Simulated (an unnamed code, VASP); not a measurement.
**Si26C27 (V_Si) in two plane-wave programs**

One calculation is typed for both programs; each brings its own data sets. How far apart do they land? The cell is taken from a series of runs on this material, whose earlier steps may have relaxed, scaled, displaced or heated it; both programs get it as it stands.

Main program and level: unnamed code; plane waves, with VASP 6.6.1 beside it; r2SCAN.

### Step 1. Starting point

The cell holds 53 atoms: 26 Si and 27 C. Its edges and angles: a = 9.242 Å, b = 9.242 Å, c = 9.242 Å, α = 60.0°, β = 60.0°, γ = 60.0°. It derives from SiC (SiC (F-43m)). Nearest the centre at fractional (0.333, 0.667, 0.667): C44 at 2.02 Å, C43 at 2.02 Å, C35 at 2.03 Å, C41 at 2.04 Å, Si16 at 3.03 Å, Si3 at 3.03 Å, Si12 at 3.04 Å, Si17 at 3.04 Å.

Structure file:

```cif
data_structure
_symmetry_space_group_name_H-M 'P 1'
_symmetry_Int_Tables_number 1
_cell_length_a 9.2417
_cell_length_b 9.2417
_cell_length_c 9.2417
_cell_angle_alpha 60.000
_cell_angle_beta 60.000
_cell_angle_gamma 60.000
_cell_volume 558.14
loop_
_atom_site_label
_atom_site_type_symbol
_atom_site_fract_x
_atom_site_fract_y
_atom_site_fract_z
_atom_site_occupancy
Si1 Si 0.00193 0.99820 0.99854 1
Si2 Si 0.00137 0.99869 0.33383 1
Si3 Si 0.00399 0.99400 0.66704 1
Si4 Si 0.00100 0.33291 0.99950 1
Si5 Si 0.99987 0.33255 0.33376 1
Si6 Si 0.00050 0.33170 0.66695 1
Si7 Si 0.00375 0.66573 0.99548 1
Si8 Si 0.00145 0.66667 0.33192 1
Si9 Si 0.00245 0.66600 0.66722 1
Si10 Si 0.33567 0.99862 0.99930 1
Si11 Si 0.33524 0.99564 0.33607 1
Si12 Si 0.33667 0.99348 0.66693 1
Si13 Si 0.33415 0.33502 0.99674 1
Si14 Si 0.33483 0.33321 0.33286 1
Si15 Si 0.33395 0.33503 0.66840 1
Si16 Si 0.33689 0.66745 0.99265 1
Si17 Si 0.33520 0.66795 0.33596 1
Si18 Si 0.66680 0.99892 0.99951 1
Si19 Si 0.66718 0.99906 0.33340 1
Si20 Si 0.66654 0.99878 0.66805 1
Si21 Si 0.66675 0.33343 0.99899 1
Si22 Si 0.66632 0.33384 0.33424 1
Si23 Si 0.66148 0.33649 0.66813 1
Si24 Si 0.66675 0.66764 0.99914 1
Si25 Si 0.66268 0.66803 0.33641 1
Si26 Si 0.66280 0.66780 0.66676 1
C27 C 0.08410 0.08234 0.08316 1
C28 C 0.08400 0.08299 0.41664 1
C29 C 0.08486 0.08189 0.74907 1
C30 C 0.08337 0.41534 0.08445 1
C31 C 0.08424 0.41607 0.41637 1
C32 C 0.08332 0.41528 0.74991 1
C33 C 0.08525 0.74867 0.08202 1
C34 C 0.08428 0.74913 0.41629 1
C35 C 0.06419 0.75366 0.75604 1
C36 C 0.41634 0.08347 0.08446 1
C37 C 0.41767 0.08396 0.41596 1
C38 C 0.41621 0.08367 0.74895 1
C39 C 0.41732 0.41620 0.08334 1
C40 C 0.41682 0.41679 0.41725 1
C41 C 0.42124 0.39698 0.75840 1
C42 C 0.41647 0.74835 0.08423 1
C43 C 0.42364 0.75741 0.39859 1
C44 C 0.42581 0.75534 0.75313 1
C45 C 0.75117 0.08275 0.08276 1
C46 C 0.75075 0.08313 0.41651 1
C47 C 0.75115 0.08360 0.74916 1
C48 C 0.75047 0.41607 0.08345 1
C49 C 0.75009 0.41678 0.41723 1
C50 C 0.75094 0.41618 0.74945 1
C51 C 0.75149 0.74855 0.08410 1
C52 C 0.75228 0.74962 0.41562 1
C53 C 0.75166 0.74837 0.74871 1
```

### Step 2. VASP: single point, r2SCAN, pair 1

A single point takes one fixed geometry, so differences don't come from the geometry; what else differs is listed under the comparison.

Lines of VASP's logs that name or quote its potential files are left out.

File INCAR:

```
SYSTEM = Si26C27
PREC = Accurate
ENCUT = 580
EDIFF = 1E-06
NELM = 120
ISMEAR = 0
SIGMA = 0.01
LREAL = Auto
ALGO = Normal
METAGGA = R2SCAN
LASPH = .TRUE.
NBANDS = 144
LORBIT = 11
LWAVE = .FALSE.
LCHARG = .FALSE.
ISIF = 2
ISYM = 0
GGA_COMPAT = .FALSE.
EFERMI = MIDGAP
LMIXTAU = .TRUE.
KPAR = 4
```

File POSCAR:

```
Si26C27
1.0
    0.0000000000      6.5348887282      6.5348887282
    6.5348887282      0.0000000000      6.5348887282
    6.5348887282      6.5348887282      0.0000000000
Si C
26 27
Direct
    0.0019295475      0.9982002649      0.9985402643
    0.0013748861      0.9986866847      0.3338300038
    0.0039907266      0.9940039435      0.6670356112
    0.0010009423      0.3329133388      0.9995031083
    0.9998723798      0.3325453652      0.3337639034
    0.0005013554      0.3316960314      0.6669521285
    0.0037493137      0.6657344242      0.9954823821
    0.0014536437      0.6666705570      0.3319157899
    0.0024541861      0.6660038894      0.6672162930
    0.3356737283      0.9986198942      0.9993023100
    0.3352441114      0.9956396094      0.3360677323
    0.3366659413      0.9934781290      0.6669282667
    0.3341468937      0.3350189054      0.9967388135
    0.3348279420      0.3332092743      0.3328614505
    0.3339533328      0.3350276766      0.6683972880
    0.3368859526      0.6674484038      0.9926459637
    0.3351958731      0.6679513914      0.3359649892
    0.6668049853      0.9989198974      0.9995132795
    0.6671767318      0.9990577487      0.3334027131
    0.6665395739      0.9987824444      0.6680468795
    0.6667530944      0.3334305337      0.9989872555
    0.6663181713      0.3338381853      0.3342435743
    0.6614833075      0.3364891938      0.6681272795
    0.6667452510      0.6676448057      0.9991356421
    0.6626788212      0.6680269857      0.3364135143
    0.6628018941      0.6677951132      0.6667649675
    0.0841035540      0.0823384934      0.0831610047
    0.0839974716      0.0829925883      0.4166360437
    0.0848617172      0.0818890107      0.7490677206
    0.0833728587      0.4153354175      0.0844520677
    0.0842428626      0.4160650642      0.4163698551
    0.0833159554      0.4152849727      0.7499124760
    0.0852520540      0.7486722124      0.0820228058
    0.0842813050      0.7491269671      0.4162860268
    0.0641931024      0.7536583598      0.7560444428
    0.4163434932      0.0834705113      0.0844597438
    0.4176662729      0.0839626277      0.4159638995
    0.4162068824      0.0836737744      0.7489474494
    0.4173229153      0.4161990747      0.0833366467
    0.4168150056      0.4167850060      0.4172503332
    0.4212378741      0.3969793384      0.7584048200
    0.4164726506      0.7483537323      0.0842332014
    0.4236382603      0.7574102681      0.3985878602
    0.4258090421      0.7553384895      0.7531292633
    0.7511693588      0.0827531352      0.0827615858
    0.7507476530      0.0831265083      0.4165089302
    0.7511501350      0.0836015076      0.7491627395
    0.7504682952      0.4160749911      0.0834535779
    0.7500850665      0.4167769433      0.4172328661
    0.7509442375      0.4161815102      0.7494482466
    0.7514904623      0.7485537176      0.0840957474
    0.7522770699      0.7496244107      0.4156163032
    0.7516624631      0.7483667735      0.7487131429
```

File KPOINTS:

```
Points of the shifted mesh
8
Reciprocal
 0.2500000000  0.2500000000  0.2500000000 1
 0.2500000000  0.2500000000  0.7500000000 1
 0.2500000000  0.7500000000  0.2500000000 1
 0.2500000000  0.7500000000  0.7500000000 1
 0.7500000000  0.2500000000  0.2500000000 1
 0.7500000000  0.2500000000  0.7500000000 1
 0.7500000000  0.7500000000  0.2500000000 1
 0.7500000000  0.7500000000  0.7500000000 1
```

PAW data sets: Si and C (PBE family, release 64).

On the command line:

```console
$ mpirun -np 8 vasp_std
```

Numbers of over 12 decimals in the logs are rounded to 6 here.

The log of the run:

```text
[banner, memory and clock lines left out]
running    8 mpi-ranks, on    1 nodes
[...]
|                                                                             |
|           W    W    AA    RRRRR   N    N  II  N    N   GGGG   !!!           |
|           W    W   A  A   R    R  NN   N  II  NN   N  G    G  !!!           |
|           W    W  A    A  R    R  N N  N  II  N N  N  G       !!!           |
|           W WW W  AAAAAA  RRRRR   N  N N  II  N  N N  G  GGG   !            |
|           WW  WW  A    A  R   R   N   NN  II  N   NN  G    G                |
|           W    W  A    A  R    R  N    N  II  N    N   GGGG   !!!           |
|                                                                             |
|     For optimal performance we recommend to set                             |
|       NCORE = 2 up to number-of-cores-per-socket                            |
|     NCORE specifies how many cores store one orbital (NPAR=cpu/NCORE).      |
|     This setting can greatly improve the performance of VASP for DFT.       |
[...]
|               ----> ADVICE to this user running VASP <----                  |
|                                                                             |
|     You enforced a specific xc type in the INCAR file but a different       |
|     [... a line on the potential file left out ...]
|     I HOPE YOU KNOW WHAT YOU ARE DOING!                                     |
|                                                                             |

 LDA part: xc-table for (None), standard interpolation
 POSCAR, INCAR and KPOINTS ok, starting setup
[...]
entering main loop
       N       E                     dE             d eps       ncg     rms          rms(c)
DAV:   1     0.602386186560E+03    0.60239E+03   -0.10698E+05  2304   0.150E+03
DAV:   2    -0.501740948270E+03   -0.11041E+04   -0.10464E+04  2800   0.254E+02
DAV:   3    -0.580206703936E+03   -0.78466E+02   -0.77289E+02  2760   0.629E+01
DAV:   4    -0.582087628026E+03   -0.18809E+01   -0.18715E+01  2800   0.106E+01
[...]
DAV:  26    -0.504850181798E+03    0.17023E-05   -0.84128E-06  2440   0.709E-03    0.184E-02
DAV:  27    -0.504850183222E+03   -0.14232E-05   -0.10602E-06  1424   0.339E-03    0.537E-03
DAV:  28    -0.504850183151E+03    0.70864E-07   -0.17360E-06  1552   0.339E-03
   1 F= -.50485018E+03 E0= -.50485018E+03  d E =-.861619E-63
```

Hardware: 8 MPI ranks of Intel Xeon 6975P-C (Granite Rapids), shared host.

OUTCAR, selected parts (step 2):

```text
  Total        1.0101819      1.2947314      1.5067459      0.1804493      0.3477687      0.2877130
  in kB        2.8997834      3.7165987      4.3251983      0.5179898      0.9982895      0.8258963
  external PRESSURE =       3.6471935 kB  Pullay stress =       0.0000000 kB

 POSITION                                       TOTAL-FORCE (eV/Angst)
 -----------------------------------------------------------------------------------
     13.04848      6.53796      6.53574         0.223381      0.004979     -0.002283
      8.70785      2.19053      6.53529         0.004821     -0.202453      0.010712
     10.85471      4.38508      6.52178         0.399445     -0.365292      1.064242
      8.70719      6.53818      2.18209         0.007238      0.006586     -0.211627
      4.35426      8.71516      8.70720         0.161386      0.154995      0.155057
      6.52605      4.36173      2.17087        -0.166433     -0.156527      0.169219
     10.85587      6.52987      4.37500         0.422282      1.149598     -0.345471
      6.52565      2.17853      4.36612        -0.180763      0.183631     -0.137446
      8.71245      4.37622      4.36830        -1.261875     -0.401934     -0.366932
     13.05620      8.72392      8.71946         0.309795     -0.287287     -0.299880
      8.70256      4.38695      8.69718         1.319584     -0.487718      0.389215
     10.85057      6.55838      8.69234         0.557880     -1.349778      0.439102
      8.70289      8.69719      4.37292         1.290326      0.407031     -0.401780
      4.35270      4.36328      4.36555         0.193565     -0.162069     -0.150389
[...]
-----------------------------------------------------------------------------------
    total drift:                                0.002042      0.002258      0.004637

  FREE ENERGIE OF THE ION-ELECTRON SYSTEM (eV)
  ---------------------------------------------------
  free  energy   TOTEN  =      -504.8501831507 eV

  energy  without entropy=     -504.8501831507  energy(sigma->0) =     -504.85018315

[... 1 further part left out ...]
```

The run ends at a pressure of 0.36 GPa, with forces up to 1.6 eV/Å.

### Step 3. The unnamed code: single point, r2SCAN, pair 1

The unnamed code runs on its PAW soft_1 files.

The same cell, functional and mesh now go to the unnamed code.

File input.yaml:

```yaml
crystal:
  checkpoint: "../qm2.relax.run"
  host: checkpoint
basis:
  ecutwfc: 500
  xc_grid: 2
hamiltonian:
  xc: r2scan
  pseudopotentials: { kind: paw, paw: { folder: soft_1 } }
kpoints:
  mp_grid: { grid: [2, 2, 2], shift: [0.5, 0.5, 0.5] }
scf:
  occupations: { method: fixed }
  max_iter: 60
output:
  forces: true
  eigenvalues: true
  charged_corrections: { defect_position: [0.333333, 0.666667, 0.666667] }
checkpoint:
  read: "../qm2.relax.run"
  write: "../qm2.point_neutral.run"
  compress: false
  write_wavefunctions: false
  write_every: 100000
```

On the command line:

```console
$ dft run input.yaml --threads 8 --pin off --max-ram 15073MiB --backend cpu --events-out ev --progress --plain --runs-dir out
```

The log of the run:

```text
checkpoint.read: the saved state was converged at a total charge of -2 e, and this run's is 0 e: a saved density that it takes is scaled to its electron count
crystal.checkpoint: the structure is that of <dir>, a `relax` run, at its step 5: its result, under r2scan at a charge of -2 e; 53 atoms read, 0 with a starting moment; this deck's charge is 0 e; crystal.structure_sha256 for this input is
Engine: dft, x86_64-unknown-linux-gnu
Pseudopotentials: kind: paw
Pseudopotential: Si, paw, valence charge 4, recommended cutoff 500 eV (meta_gga), soft_1/Si.paw
Pseudopotential: C, paw, valence charge 4, recommended cutoff 500 eV (meta_gga), soft_1/C.paw
Functional definition: r2SCAN
  parameter k0 = 0.174
  parameter k1 = 0.065
  parameter a1 = 4.9479
  exchange = r2scan_x(k0 = k0, k1 = k1, a1 = a1)
  correlation = r2scan_c
Crystal: 53 atoms, lattice volume = 558.142 Å³
Basis set: ecut = 500 eV, 14163 PW (Γ), exchange–correlation on 144×144×144 points (8 copies of the dense FFT grid, shifted against one another)
Bands: 159, of which v1, the nominal top of the filled ones, is band 106 counted from 1 (105 counted from 0)
Symmetry: 1 space group operations
Space group: P1 (ITA 1), of the structure as read, at distance tolerance 8.2e-5 Å
k-points: 4 of 8 (time reversal used)
Non-local potential: Si, projectors of the file, l = 0: 2, l = 1: 2, l = 2: 1
Non-local potential: C, projectors of the file, l = 0: 2, l = 1: 2, l = 2: 1
PAW form: soft (Blöchl's): semilocal exchange-correlation on the pseudo side does not see the compensation charge
PAW frozen core: Si, regenerated for the run's functional (the file was generated under x = pbe(κ = 0.804, μ = 0.219515), c = pbe(β = 0.066725))
PAW frozen core: C, regenerated for the run's functional (the file was generated under x = pbe(κ = 0.804, μ = 0.219515), c = pbe(β = 0.066725))
PAW one-centre angular grid: Si, 302 points (default); XC on 160 Gauss nodes
PAW one-centre angular grid: C, 302 points (default); XC on 219 of its mesh's 2255 points in the sphere
Initial density: read from a saved state, or passed on in memory by an earlier SCF of this step, an earlier step, the calling program or the single point that the run made first
Initial wavefunctions: those read from a saved state, or passed on in memory by an earlier step or the calling program
Functional: x = r2scan, c = r2scan; τ floored in thin density (d = 2e-4 eV/Å³)
iter 1 solved again at ethr=1.64e-3 eV; its pass at ethr=3.10e-3 eV (dr2=3.47e0 eV) is discarded
SCF iter   1: F=—  HF=-23419.404978 eV  |F-HF|=—  |Δ(HF+E_count)|=         —  Δρ=1.42e-2  dr2=3.40e0  dr2_τ=5.80e-2  ethr=1.64e-3  ⟨swp⟩=1.0  Hψ=1768  notcnv=0  defer=23
preconditioner: auto → Resta (q_TF=auto, 2.322 Å⁻¹)  ε∞=4.3  [insulator: Δε(μ)=0.188 eV  Ē_g=12.615 eV  n_scr=112 (ndim 8)  ℏωp=22.9 eV  f_vac=0.000  ε∞_Penn≈4.3]
SCF iter   2: F=—  HF=-23418.680096 eV  |F-HF|=—  |Δ(HF+E_count)|=   7.25e-1  Δρ=5.90e-3  dr2=3.63e-1  dr2_τ=3.38e-2  ethr=1.60e-3  ⟨swp⟩=3.0  Hψ=713  notcnv=0  defer=44
SCF iter   3: F=—  HF=-23418.604866 eV  |F-HF|=—  |Δ(HF+E_count)|=   7.52e-2  Δρ=2.81e-3  dr2=7.15e-2  dr2_τ=2.65e-3  ethr=1.71e-4  ⟨swp⟩=3.0  Hψ=956  notcnv=0  defer=204
SCF iter   4: F=—  HF=-23418.596713 eV  |F-HF|=—  |Δ(HF+E_count)|=   8.15e-3  Δρ=2.16e-3  dr2=5.81e-2  dr2_τ=3.78e-3  ethr=3.37e-5  ⟨swp⟩=3.0  Hψ=825  notcnv=0  defer=204
SCF iter   5: F=—  HF=-23418.590110 eV  |F-HF|=—  |Δ(HF+E_count)|=   6.60e-3  Δρ=5.37e-4  dr2=2.36e-3  dr2_τ=1.69e-4  ethr=2.74e-5  ⟨swp⟩=3.5  Hψ=746  notcnv=0  defer=204
SCF iter   6: F=—  HF=-23418.590296 eV  |F-HF|=—  |Δ(HF+E_count)|=   1.86e-4  Δρ=2.66e-4  dr2=5.70e-4  dr2_τ=4.07e-5  ethr=1.11e-6  ⟨swp⟩=2.5  Hψ=857  notcnv=0  defer=204
SCF iter   7: F=—  HF=-23418.590332 eV  |F-HF|=—  |Δ(HF+E_count)|=   3.55e-5  Δρ=1.03e-4  dr2=7.77e-5  dr2_τ=6.55e-6  ethr=2.69e-7  ⟨swp⟩=2.0  Hψ=791  notcnv=0  defer=195
SCF iter   8: F=—  HF=-23418.590135 eV  |F-HF|=—  |Δ(HF+E_count)|=   1.97e-4  Δρ=3.29e-5  dr2=9.97e-6  dr2_τ=5.91e-7  ethr=3.66e-8  ⟨swp⟩=3.0  Hψ=1054  notcnv=0  defer=183
SCF iter   9: F=—  HF=-23418.590136 eV  |F-HF|=—  |Δ(HF+E_count)|=   1.19e-6  Δρ=1.99e-5  dr2=3.95e-6  dr2_τ=2.59e-7  ethr=4.70e-9  ⟨swp⟩=2.0  Hψ=788  notcnv=0  defer=183
SCF iter  10: F=—  HF=-23418.590136 eV  |F-HF|=—  |Δ(HF+E_count)|=   4.25e-8  Δρ=6.95e-6  dr2=3.55e-7  dr2_τ=2.09e-8  ethr=1.86e-9  ⟨swp⟩=2.5  Hψ=682  notcnv=0  defer=183
SCF iter  11: F=-23418.590137 eV  HF=-23418.590136 eV  |F-HF|=1.63e-8  |Δ(HF+E_count)|=   1.48e-7  Δρ=2.10e-6  dr2=2.92e-8  dr2_τ=1.02e-9  ethr=4.72e-11  ⟨swp⟩=21.0  Hψ=5560  notcnv=0
SCF 1 converged in 11 iterations: F = -23418.590137 eV  dr2 = 2.92e-8
  greatest PAW one-centre occupation: 0.684 electrons in one spin orbital (limit 2), on the C atom at site 17 (counted from 0), in its partial waves of l = 0
SCF converged after 11 iterations
Free energy (F): -23418.590137 eV
[...]
atom   2  C     -0.10340789     0.08599764     0.08805245
  atom   3  Si     0.00668064    -0.20130042     0.01185595
  atom   4  C     -0.17752188     0.19609283    -0.13454834
  atom   5  Si     0.40327257    -0.36716716     1.07177735
  atom   6  C     -0.20458590     0.17525145    -0.14115929
  atom   7  Si     0.00981180     0.00783307    -0.20931353
  atom   8  C     -0.16897658    -0.15173755     0.20389976
  atom   9  Si     0.16189982     0.15602373     0.15374765
  atom  10  C      0.00270063    -0.00382164    -0.00528028
  atom  11  Si    -0.16912860    -0.15839430     0.17188886
  atom  12  C      0.16184616     0.16455112     0.19705236
  atom  13  Si     0.42649907     1.15578229    -0.34987709
  atom  14  C     -0.18849620    -0.14536940     0.16244921
  atom  15  Si    -0.18356864     0.18630916    -0.14009627
  atom  16  C      0.15144203     0.18367593     0.15683620
  atom  17  Si    -1.27255358    -0.40532055    -0.37014300
  atom  18  C      0.32431404    -0.06158555     0.10852186
  atom  19  Si     0.31057787    -0.28848625    -0.29904459
  atom  20  C     -0.69519801    -0.00453545    -0.00222672
  atom  21  Si     1.32697202    -0.49266724     0.39345633
  atom  22  C     -0.18325453     0.18111160    -0.22909344
  atom  23  Si     0.56056025    -1.35905478     0.44550000
  atom  24  C     -0.04928557     0.65194312    -0.03549752
  atom  25  Si     1.29692272     0.41166215    -0.40607314
[...]
atom  46  Si    -0.45022220     0.37663427     1.09751327
  atom  47  C      0.18516717    -0.21459593    -0.15151112
  atom  48  Si    -0.25753998     0.33391989    -0.29378429
  atom  49  C     -0.00454844    -0.63502389    -0.01435202
  atom  50  Si    -0.52305671     1.23128184     0.37572155
  atom  51  C      0.19344124    -0.17299170    -0.24280062
  atom  52  Si    -1.43129564     0.57416936     0.49557055
  atom  53  C      0.67161395    -0.05599548    -0.05088626
  max |Σ_I F_I| component: 1.58e-3 eV/Å
--- Band table (eV) ---
  k-point 0: bands = [... 102 lower, 8.2747, 8.7694, 8.7698, 9.3330, 9.7199, 9.7438, 12.0138, 12.0154, ... 49 higher]
  k-point 1: bands = [... 102 lower, 8.2543, 8.3957, 8.6316, 8.8063, 9.5737, 9.6799, 11.3960, 12.5993, ... 49 higher]
  k-point 2: bands = [... 102 lower, 8.2564, 8.3991, 8.6346, 8.8164, 9.5696, 9.6730, 11.3970, 12.5956, ... 49 higher]
  k-point 3: bands = [... 102 lower, 8.2594, 8.4013, 8.6381, 8.8250, 9.5773, 9.6548, 11.3982, 12.5928, ... 49 higher]
```

Elapsed: 9.1 s, on 8 threads of Intel Xeon 6975P-C (Granite Rapids), shared host; peak memory 2.5 GiB.

The column dr2 measures how far the density is from self-consistency, as an energy; F and HF (Harris–Foulkes) agree once it is small.

### Step 4. Differences

Known differences besides the potentials themselves: VASP keeps PBE cores, the unnamed code makes them for the functional; fixed occupations in the unnamed code, narrow Gaussian smearing in VASP; the cutoff is 500 eV in the unnamed code and 580 eV in VASP (PREC = Accurate, projectors in real space). Total energies have different zeros and are not compared.

The two programs side by side:

```csv
quantity,unnamed code,VASP,difference
gap on the k mesh (eV),0.237,0.236,+0.001
```

Forces on 7 of the 53 atoms, those with the largest forces and the largest differences (eV/Å; atoms numbered as in POSCAR):

```csv
atom,"unnamed code x, y, z","VASP x, y, z"
Si9,"-1.273, -0.405, -0.370","-1.262, -0.402, -0.367"
Si11,"1.327, -0.493, 0.393","1.320, -0.488, 0.389"
Si12,"0.561, -1.359, 0.446","0.558, -1.350, 0.439"
Si13,"1.297, 0.412, -0.406","1.290, 0.407, -0.402"
Si16,"0.489, 0.421, -1.290","0.488, 0.417, -1.284"
Si25,"-0.523, 1.231, 0.376","-0.518, 1.223, 0.374"
Si26,"-1.431, 0.574, 0.496","-1.420, 0.570, 0.490"
```

The forces differ by 3.3 meV/Å r.m.s., which is 0.8 % of the r.m.s. force of 0.426 eV/Å (both taken over all components). A gap on the mesh is an upper bound, since the band edges may lie between its points.

[end of part 1 of 2]

[Lines on the potential files, build, host, timing and source positions are cut from VASP's logs without a mark.]

[Logs are printed without paths, hosts, clocks, repeated set-up lines and the standing remarks that a program may print on its own settings, such as how far it seeks lower states.]

[Hosts, paths, dates, database ids (printed as entryN), source tags and the programs' standing remarks are cut or masked in the printed files.]

[VASP runs that did not converge can be left out without a line of their own.]
